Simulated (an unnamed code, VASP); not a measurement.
# Si27HC26 (H_C) in two plane-wave programs

Aim: how closely do two programs agree when they are given the same cell, functional and k mesh? The cell is taken from a series of runs on this material, whose earlier steps may have relaxed, scaled, displaced or heated it; both programs get it as it stands.

Calculated with the unnamed code; plane waves, with VASP 6.6.1 beside it; r2SCAN.

**1. The starting structure**

The cell holds 54 atoms: 27 Si, 26 C and 1 H. Its edges and angles: a = 9.242 Å, b = 9.242 Å, c = 9.242 Å, α = 60.0°, β = 60.0°, γ = 60.0°. It derives from SiC (SiC (F-43m)). Nearest the centre at fractional (0.417, 0.417, 0.417): H54 at 1.05 Å, Si23 at 1.79 Å, Si17 at 1.79 Å, Si14 at 1.88 Å, Si15 at 1.94 Å, C35 at 3.07 Å, C46 at 3.07 Å, C41 at 3.09 Å.

Structure file:

```xyz
54
Lattice="0.0000 6.5348 6.5348 6.5348 0.0000 6.5348 6.5348 6.5348 0.0000" Properties=species:S:1:pos:R:3 pbc="T T T"
Si    6.5384    6.5359    0.0237
Si    2.1806    2.1801    0.0073
Si    4.3560    4.3534    0.0244
Si    2.1983    6.5336    8.7169
Si    4.3605    8.6995    8.7212
Si    6.5369    4.3515    2.2059
Si   10.8910    6.5348    4.3800
Si    6.5339    2.1875    4.3797
Si    8.7048    4.3554    4.3796
Si    6.5359    2.1948    8.7178
Si    8.7026    4.3582    8.7219
Si    4.3539    6.5345    2.2066
Si    8.7154    8.7124    4.3705
Si    4.3512    4.3494    4.3750
Si    6.5624    6.5606    4.3243
Si   10.8907    8.7178    6.5628
Si    6.4520    4.4176    6.5187
Si    8.7018    6.5280    6.5616
Si    6.5373   10.8885    4.3802
Si    2.1895    6.5325    4.3796
Si    4.3569    8.7026    4.3796
Si    8.7208   10.8883    6.5621
Si    4.4185    6.4516    6.5158
Si    6.5306    8.6988    6.5609
Si   10.8854   10.8830    8.7385
Si    6.5386    6.5362    8.7344
Si    8.7111    8.7089    8.7415
C     1.0955    1.0932    1.1050
C     3.2661    3.2639    1.1075
C     5.4475    5.4451    1.1151
C     3.2705    1.0883    3.2854
C     5.4424    3.2449    3.2742
C     7.6579    5.4484    3.2634
C     5.4452    1.0901    5.4712
C     7.6191    3.2735    5.4645
C     9.8008    5.4453    5.4704
C     1.0909    3.2678    3.2857
C     3.2477    5.4407    3.2746
C     5.4500    7.6544    3.2642
C     3.2582    3.2553    5.4720
C     7.6286    7.6257    5.4646
C     5.4369    3.2647    7.6567
C     7.6192    5.4456    7.6516
C     9.7984    7.6209    7.6464
C     1.0929    5.4428    5.4710
C     3.2731    7.6195    5.4643
C     5.4476    9.7981    5.4702
C     3.2684    5.4346    7.6553
C     5.4479    7.6159    7.6505
C     7.6234    9.7961    7.6458
C     5.4456    5.4430    9.8283
C     7.6235    7.6217    9.8325
C     9.8001    9.7982    9.8330
H     5.4708    5.4614    4.3983
```

**2. The unnamed code: single point, r2SCAN**

The unnamed code runs on its default PAW (the set named soft_2) files.

A single point takes one fixed geometry, so differences don't come from the geometry; what else differs is listed under the comparison.

input.yaml

```yaml
crystal:
  checkpoint: "../qm1_M2.relax.run"
  host: checkpoint
basis:
  ecutwfc: 500
  xc_grid: 2
hamiltonian:
  xc: r2scan
kpoints:
  mp_grid: { grid: [2, 2, 2], shift: [0.5, 0.5, 0.5] }
scf:
  occupations: { method: fixed }
  max_iter: 80
output:
  forces: true
  eigenvalues: true
  charged_corrections: { defect_position: [0.416667, 0.416667, 0.416667] }
checkpoint:
  read: "../qm1_M2.relax.run"
  write: "../qm1_M2.point_neutral.run"
  compress: false
  write_wavefunctions: false
  write_every: 100000
magnetization:
  spin_polarized: true
  initial_magnetization: 1
  spin_locking: { lock_magnetization: hard }
```

On the command line:

```
dft run input.yaml --threads 4 --pin off --max-ram 7536MiB --backend cpu --events-out ev --progress --plain --runs-dir out
```

Numbers of over 12 decimals in the logs are rounded to 6 here.

Output:

```text
Warning: This run holds its total moment fixed (magnetization.spin_locking.lock_magnetization: hard) and mixes its density by anderson or broyden (scf.mixing.algorithm, typed or taken by auto). Slabs with a fixed moment have converged under broyden above another state at the same moment, at the default mixing steps and at smaller ones, and under scf.lower_state_search: standard, light or off a state that such a mixer [...]
checkpoint.read: the saved state was converged at a total charge of -1 e, and this run's is 0 e: a saved density that it takes is scaled to its electron count
crystal.checkpoint: the structure is that of <dir>, a `relax` run, at its step 14: its result, under r2scan at a charge of -1 e; 54 atoms read, 0 with a starting moment; this deck's charge is 0 e; crystal.structure_sha256 for this input is
Engine: dft, aarch64-unknown-linux-gnu
Pseudopotentials: kind: paw
Pseudopotential: Si, paw, valence charge 4, recommended cutoff 500 eV (meta_gga), Si.paw
Pseudopotential: C, paw, valence charge 4, recommended cutoff 500 eV (meta_gga), C.paw
Pseudopotential: H, paw, valence charge 1, recommended cutoff 500 eV (meta_gga), H.paw
Functional definition: r2SCAN
  parameter k0 = 0.174
  parameter k1 = 0.065
  parameter a1 = 4.9479
  exchange = r2scan_x(k0 = k0, k1 = k1, a1 = a1)
  correlation = r2scan_c
Crystal: 54 atoms, lattice volume = 558.130 Å³
Basis set: ecut = 500 eV, 14163 PW (Γ), exchange–correlation on 144×144×144 points (8 copies of the dense FFT grid, shifted against one another)
Bands: 161, of which v1, the nominal top of the filled ones, is band 107 counted from 1 (106 counted from 0)
Symmetry: 1 space group operations
Space group: P1 (ITA 1), of the structure as read, at distance tolerance 8.2e-5 Å
Magnetic group: BNS 1.1 (UNI 1), of the structure as read, at distance tolerance 8.2e-5 Å
k-points: 4 of 8 (time reversal used)
Non-local potential: Si, projectors of the file, l = 0: 2, l = 1: 2, l = 2: 2
Non-local potential: C, projectors of the file, l = 0: 2, l = 1: 2, l = 2: 1
Non-local potential: H, projectors of the file, l = 0: 2, l = 1: 1
PAW form: soft (Blöchl's): semilocal exchange-correlation on the pseudo side does not see the compensation charge
PAW frozen core: Si, regenerated for the run's functional (the file was generated under x = pbe(κ = 0.804, μ = 0.219515), c = pbe(β = 0.066725))
PAW frozen core: C, regenerated for the run's functional (the file was generated under x = pbe(κ = 0.804, μ = 0.219515), c = pbe(β = 0.066725))
PAW one-centre angular grid: Si, 302 points (default); XC on 160 Gauss nodes
PAW one-centre angular grid: C, 302 points (default); XC on 239 of its mesh's 2573 points in the sphere
PAW one-centre angular grid: H, 302 points (default); XC on 160 Gauss nodes
Initial density: read from a saved state, or passed on in memory by an earlier SCF of this step, an earlier step, the calling program or the single point that the run made first
Starting moments: Σ|m| = 1 μB on 54 of 54 sites; this step starts from the density that it was given
Initial wavefunctions: those read from a saved state, or passed on in memory by an earlier step or the calling program
Functional: x = r2scan, c = r2scan; τ floored in thin density (d = 2e-4 eV/Å³)
iter 1 solved again at ethr=4.50e-4 eV; its pass at ethr=3.10e-3 eV (dr2=9.58e-1 eV) is discarded
SCF iter   1: F=—  HF=-23825.125188 eV  |F-HF|=—  |Δ(HF+E_count)|=         —  Δρ=5.52e-3 (↑5.52e-3 ↓2.11e-3)  dr2=9.45e-1  dr2_τ=2.14e-3  dr2_m=3.92e-2  M=1.000 μB ∫|m|=1.318 μB  β_m=0.60  ethr=4.50e-4  ⟨swp⟩=1.0  Hψ=3600  notcnv=0
preconditioner: auto → Resta (q_TF=auto, 2.324 Å⁻¹)  ε∞=4.3  [insulator: Δε(μ)=0.107 eV  Ē_g=12.654 eV  n_scr=112 (ndim 8)  ℏωp=22.9 eV  f_vac=0.000  ε∞_Penn≈4.3]
spin=Collinear: Resta preconditioning applied to the charge; magnetization (m = ρ↑ − ρ↓) channel mixes plain (no charge-response kernel on spin).
SCF iter   2: F=—  HF=-23825.060504 eV  |F-HF|=—  |Δ(HF+E_count)|=   6.47e-2  Δρ=3.35e-3 (↑3.35e-3 ↓1.19e-3)  dr2=3.85e-1  dr2_τ=2.73e-4  dr2_m=1.05e-2  M=1.000 μB ∫|m|=1.244 μB  β_m=0.30  ethr=4.44e-4  ⟨swp⟩=2.5  Hψ=1298  notcnv=0  defer=32  κ⁻¹=1.0e0(r=1)
SCF iter   3: F=—  HF=-23824.994763 eV  |F-HF|=—  |Δ(HF+E_count)|=   6.57e-2  Δρ=1.31e-3 (↑1.05e-3 ↓1.31e-3)  dr2=2.90e-2  dr2_τ=6.47e-5  dr2_m=2.38e-3  M=1.000 μB ∫|m|=1.141 μB  β_m=0.61  ethr=1.81e-4  ⟨swp⟩=3.0  Hψ=1872  notcnv=0  defer=359  κ⁻¹=9.9e-3(r=2)
[...]
atom   5  Si     0.06741456     0.06891762    -0.05667371
  atom   6  C     -0.00641875    -0.00210616     0.09248580
  atom   7  Si    -0.03437981     0.35399523     0.07554020
  atom   8  C      0.01967733    -0.01173803    -0.02550929
  atom   9  Si    -0.32167660    -0.01006711     0.07679439
  atom  10  C      0.15917903     0.15347145     0.26035559
  atom  11  Si    -0.00921714     0.04834206    -0.24505065
  atom  12  C     -0.14665775    -0.17910841     0.18528593
  atom  13  Si     0.02090436    -0.03119849     0.01603875
  atom  14  C      0.03411415     0.12098476     0.01407662
  atom  15  Si    -0.14288300    -0.41693783    -0.14028025
  atom  16  C     -0.60378121     0.53568102    -0.39310333
  atom  17  Si     0.38605275     0.19243263    -0.12689506
  atom  18  C     -0.10556821    -0.03780966     0.01467186
  atom  19  Si     0.36128647    -0.02642755     0.07451211
  atom  20  C     -0.00936051     0.01775482    -0.02418903
  atom  21  Si    -0.01821634    -0.33193653     0.07433710
  atom  22  C      0.14888607     0.16357778     0.26964288
  atom  23  Si     0.05089311    -0.01726495    -0.26191825
  atom  24  C     -0.18152042    -0.12959391     0.18829693
  atom  25  Si    -0.02611835    -0.02294282    -0.22893810
  atom  26  C      0.20198301     0.20339531     0.11064571
  atom  27  Si    -0.65755742    -0.67913689    -0.98798332
  atom  28  H     -0.07057357    -0.06163476    -0.15861447
[...]
atom  47  Si     0.07063976     0.27477640    -0.06237030
  atom  48  C      0.01307833    -0.02661363     0.03765553
  atom  49  Si     0.05607086     0.05913286     0.30849561
  atom  50  C     -0.00017150    -0.00025167    -0.09113074
  atom  51  Si    -0.06030318    -0.05440906     0.28186400
  atom  52  C      0.06231689     0.06191565     0.03020786
  atom  53  Si    -0.00221818     0.00384469    -0.05725967
  atom  54  C     -0.06399170    -0.06535637     0.03923054
  max |Σ_I F_I| component: 5.94e-3 eV/Å
--- Band table (eV; the first three rows and the last of 8) ---
  k-point 0 ↑: bands = [... 103 lower, 8.9940, 9.0427, 9.4863, 10.6721, 11.5436, 12.0320, 12.1221, 12.2429, ... 50 higher]
  k-point 1 ↑: bands = [... 103 lower, 8.5904, 8.9014, 9.0198, 10.4179, 11.3035, 11.5085, 12.8240, 12.8360, ... 50 higher]
  k-point 2 ↑: bands = [... 103 lower, 8.6908, 8.8717, 9.4806, 10.3993, 10.8624, 11.5568, 12.5911, 12.8567, ... 50 higher]
  k-point 3 ↓: bands = [... 103 lower, 8.7172, 8.8949, 9.5805, 11.0042, 11.3977, 11.7615, 12.7128, 12.9087, ... 50 higher]
```

Elapsed: 1.8 min, on 4 threads of Arm Neoverse V1, shared host; peak memory 2.9 GiB.

**3. VASP: single point, r2SCAN**

The same cell, functional and mesh now go to VASP, with its own data sets.

Lines of VASP's logs that name or quote its potential files are left out.

INCAR

```
SYSTEM = Si27HC26
PREC = Accurate
ENCUT = 580
EDIFF = 1E-06
NELM = 200
ISMEAR = 0
SIGMA = 0.01
LREAL = Auto
ALGO = Normal
METAGGA = R2SCAN
LASPH = .TRUE.
NBANDS = 144
ISPIN = 2
MAGMOM = 0 0 0 0 0 -0 0 0 0 0 0 -0 0.01 0.04 0.03 0 0.01 0 0 0 0 0 0.02 0 0 -0 0 0 0 -0 -0 0.01 0.01 -0 0 -0 -0 0.01 0.01 0.03 0.04 0 0.02 -0 -0 0 -0 0 0.02 -0 -0 0 0 0.01
LORBIT = 11
LWAVE = .FALSE.
LCHARG = .FALSE.
ISIF = 2
ISYM = 0
NUPDOWN = 1
GGA_COMPAT = .FALSE.
LMIXTAU = .TRUE.
KPAR = 4
```

POSCAR

```
Si27HC26
1.0
    0.0000000000      6.5348422423      6.5348422423
    6.5348422423      0.0000000000      6.5348422423
    6.5348422423      6.5348422423      0.0000000000
Si C H
27 26 1
Direct
    0.0016229209      0.0020042812      0.9985437091
    0.0005201633      0.0005933483      0.3330907313
    0.0016686845      0.0020605372      0.6645170859
    0.9986613065      0.3352470404      0.0011475094
    0.9992732200      0.3352937333      0.3319748155
    0.0015698354      0.3359879476      0.6643253233
    0.0018292178      0.6684283655      0.9981708831
    0.0025494066      0.6676583249      0.3321967059
    0.0023128873      0.6678762284      0.6641820857
    0.3348718744      0.9991814460      0.0009857842
    0.3349328345      0.9997499416      0.3319790856
    0.3356759956      0.0019846704      0.6642755510
    0.3341703748      0.3346250920      0.9990505214
    0.3346078669      0.3348858967      0.3309648594
    0.3307216376      0.3310017548      0.6732127826
    0.3358752770      0.6683963154      0.9981695815
    0.3431064975      0.6544224367      0.3329050937
    0.3357281305      0.6683718776      0.6632253770
    0.6680655201      0.0022165350      0.9981583346
    0.6673893099      0.0027979066      0.3322500779
    0.6676061246      0.0025930177      0.6641200509
    0.6679277378      0.3362467081      0.9982568514
    0.6541046545      0.3429828859      0.3331596898
    0.6678946094      0.3360983725      0.6632506084
    0.6684238586      0.6687906489      0.9969618093
    0.6681131517      0.6684830687      0.3320933763
    0.6686693237      0.6690042253      0.6640149767
    0.0843701253      0.0847221803      0.0829115008
    0.0845663632      0.0849125867      0.4148911534
    0.0851356904      0.0855050850      0.7481100300
    0.0844102677      0.4183397781      0.0821287177
    0.0823787030      0.4186578773      0.4141770517
    0.0806367738      0.4187420327      0.7531073549
    0.0853996032      0.7518293307      0.0814208850
    0.0856136619      0.7505984666      0.4153191013
    0.0853031166      0.7518059890      0.7479652905
    0.4179645599      0.0848356843      0.0820939165
    0.4183433198      0.0827618581      0.4142251414
    0.4184151225      0.0810896892      0.7528998181
    0.4184614404      0.4189023745      0.0796868586
    0.4178966381      0.4183318604      0.7490388645
    0.4196414685      0.7520376275      0.0799433312
    0.4191370968      0.7517560470      0.4141841129
    0.4184382204      0.7516524771      0.7477639284
    0.7514284871      0.0857768866      0.0814668704
    0.7506461940      0.0855300158      0.4153409411
    0.7514096433      0.0856689531      0.7479605484
    0.7514742231      0.4199914415      0.0801609308
    0.7512437358      0.4194785377      0.4141917782
    0.7512428484      0.4187600362      0.7478100420
    0.7518029742      0.7521887179      0.0811217823
    0.7521759255      0.7524531729      0.4141455920
    0.7522086958      0.7524990808      0.7471673329
    0.3358085238      0.3372510984      0.4999288186
```

KPOINTS

```
Points of the shifted mesh
8
Reciprocal
 0.2500000000  0.2500000000  0.2500000000 1
 0.2500000000  0.2500000000  0.7500000000 1
 0.2500000000  0.7500000000  0.2500000000 1
 0.2500000000  0.7500000000  0.7500000000 1
 0.7500000000  0.2500000000  0.2500000000 1
 0.7500000000  0.2500000000  0.7500000000 1
 0.7500000000  0.7500000000  0.2500000000 1
 0.7500000000  0.7500000000  0.7500000000 1
```

PAW data sets: Si, C and H (PBE family, release 64).

On the command line:

```
mpirun -np 8 vasp_std
```

Output:

```text
[banner, memory and clock lines left out]
running    8 mpi-ranks, on    1 nodes
[...]
|                                                                             |
|           W    W    AA    RRRRR   N    N  II  N    N   GGGG   !!!           |
|           W    W   A  A   R    R  NN   N  II  NN   N  G    G  !!!           |
|           W    W  A    A  R    R  N N  N  II  N N  N  G       !!!           |
|           W WW W  AAAAAA  RRRRR   N  N N  II  N  N N  G  GGG   !            |
|           WW  WW  A    A  R   R   N   NN  II  N   NN  G    G                |
|           W    W  A    A  R    R  N    N  II  N    N   GGGG   !!!           |
|                                                                             |
|     For optimal performance we recommend to set                             |
|       NCORE = 2 up to number-of-cores-per-socket                            |
|     NCORE specifies how many cores store one orbital (NPAR=cpu/NCORE).      |
|     This setting can greatly improve the performance of VASP for DFT.       |
[...]
|                                                                             |
|     You enforced a specific xc type in the INCAR file but a different       |
|     [... a line on the potential file left out ...]
|     I HOPE YOU KNOW WHAT YOU ARE DOING!                                     |
|                                                                             |

 LDA part: xc-table for (None), standard interpolation
 POSCAR, INCAR and KPOINTS ok, starting setup
[...]
entering main loop
       N       E                     dE             d eps       ncg     rms          rms(c)
DAV:   1     0.593723723533E+03    0.59372E+03   -0.10694E+05  4608   0.150E+03
DAV:   2    -0.509584490248E+03   -0.11033E+04   -0.10444E+04  5640   0.253E+02
DAV:   3    -0.587468048036E+03   -0.77884E+02   -0.77004E+02  5520   0.626E+01
DAV:   4    -0.589221373600E+03   -0.17533E+01   -0.17452E+01  5608   0.102E+01
[...]
DAV:  20    -0.510061403658E+03   -0.82764E-05   -0.13878E-05  5272   0.853E-03    0.374E-02
DAV:  21    -0.510061415829E+03   -0.12171E-04   -0.53315E-06  4984   0.711E-03    0.163E-02
DAV:  22    -0.510061415908E+03   -0.79206E-07   -0.80403E-07  2688   0.247E-03
   1 F= -.51006142E+03 E0= -.51006142E+03  d E =-.157012E-25  mag=     1.0000
```

Parts of OUTCAR (step 3):

```text
  FREE ENERGIE OF THE ION-ELECTRON SYSTEM (eV)
  ---------------------------------------------------
  free  energy   TOTEN  =      -510.0614159082 eV

  energy  without entropy=     -510.0614159082  energy(sigma->0) =     -510.06141591

 magnetization (x)
# of ion       s       p       d       tot
------------------------------------------
    1        0.000   0.000   0.000   0.000
    2        0.002   0.002   0.000   0.004
    3        0.000   0.000   0.000   0.000
    4        0.002   0.002   0.000   0.004
    5        0.002   0.004   0.000   0.006
    6       -0.000  -0.000   0.000  -0.001
    7        0.000   0.000   0.000   0.000
    8        0.001   0.000   0.000   0.001
    9        0.001   0.001   0.000   0.001
   10        0.002   0.002   0.000   0.004
   11        0.002   0.004   0.000   0.006
   12       -0.000  -0.000   0.000  -0.001
   13        0.005   0.010   0.000   0.015
[...]
--------------------------------------------------
tot          0.120   0.336   0.000   0.456
```

The run ends at a pressure of 0.04 GPa, with forces up to 1.5 eV/Å.

**4. Side by side**

Known differences besides the potentials themselves: VASP starts from the moments at which the unnamed code ended; VASP keeps PBE cores, the unnamed code makes them for the functional; fixed occupations in the unnamed code, narrow Gaussian smearing in VASP; the cutoff is 500 eV in the unnamed code and 580 eV in VASP (PREC = Accurate, projectors in real space); site moments are counted in spheres of each program's own size. Total energies have different zeros and are not compared.

Both answers:

| quantity | unnamed code | VASP | difference |
| --- | --- | --- | --- |
| total moment, fixed by the input (μB) | 1.00 | 1.00 | 0.00 |
| moment on Si14 (μB) | 0.04 | 0.13 | -0.09 |
| moment on Si15 (μB) | 0.03 | 0.11 | -0.08 |

Forces on 8 of the 54 atoms, those with the largest forces and the largest differences (eV/Å; atoms numbered as in POSCAR):

| atom | unnamed code x, y, z | VASP x, y, z |
| --- | --- | --- |
| Si2 | -0.020, -0.013, 0.839 | -0.022, -0.016, 0.838 |
| Si14 | -0.658, -0.679, -0.988 | -0.659, -0.680, -1.003 |
| Si15 | 0.607, 0.581, -0.612 | 0.608, 0.581, -0.624 |
| Si17 | 0.291, -0.033, 1.389 | 0.294, -0.037, 1.397 |
| Si23 | -0.014, 0.272, 1.417 | -0.019, 0.274, 1.426 |
| C35 | -0.604, 0.536, -0.393 | -0.601, 0.534, -0.403 |
| C46 | 0.551, -0.622, -0.398 | 0.549, -0.620, -0.408 |
| H54 | -0.071, -0.062, -0.159 | -0.067, -0.059, -0.145 |

The forces differ by 3.4 meV/Å r.m.s., which is 1.2 % of the r.m.s. force of 0.286 eV/Å (both taken over all components).

**5. Results**

```
r.m.s. force difference (single point, r2SCAN) : 1.2 % of the r.m.s. force
```

What this shows: The r.m.s. force difference is 1.2 % of the r.m.s. force (single point, r2SCAN), within the 3 % picked in this series as the mark of a large difference. Such differences can come from data sets, numerical settings and the points named under the comparisons, not from the functional's error against experiment.

[Lines on the potential files, build, host, timing and source positions are cut from VASP's logs without a mark.]

[Logs are printed without paths, hosts, clocks, repeated set-up lines and the standing remarks that a program may print on its own settings, such as how far it seeks lower states.]

[Hosts, paths, dates, database ids (printed as entryN), source tags and the programs' standing remarks are cut or masked in the printed files.]

[VASP runs that did not converge can be left out without a line of their own.]
